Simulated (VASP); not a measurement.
# VASP inputs for CsI (distorted zincblende)

INCAR

```
EDIFF = 1E-7
ISMEAR = -1
ISIF = 2
LREAL = .FALSE.
NBANDS = 15
NSW = 0
PREC = Accurate
NELM = 120
SIGMA = 0.02
GGA = CA
LCHARG = .FALSE.
IBRION = -1
LWAVE = .FALSE.
LASPH = .TRUE.
ENCUT = 520
```

KPOINTS

```
KPOINTS created by Atomic Simulation Environment
0
Gamma
4 4 4
0 0 0
```

POSCAR

```
Cs I
 1.0000000000000000
    -0.0936000000000000    4.3818000000000001    4.2774999999999999
     4.2953000000000001    0.0185000000000000    4.1654000000000000
     4.3441999999999998    4.3185000000000002   -0.0303000000000000
 Cs  I
   1   1
Cartesian
  4.2009068000000003  4.3896227100000003  8.4152853000000007
  2.1312714300000000  2.1424206200000002  2.0601123700000001
```

VASP ran with the recommended LDA PAW datasets (16 valence electrons in the cell).

Problem. Estimate the main results of this run.

Solution. gap between bands v and c on the k mesh 3.53 eV; least direct gap on the k mesh 3.69 eV; pressure -0.5 GPa; largest force 0.08 eV/Å.

Run time: the LDA single point behind this (2 atoms in its input) took 90 s of wall time on one MPI rank of Intel Xeon Platinum 8488C. Launch command: `mpirun -np 1 vasp_std`. The host was shared with other jobs.
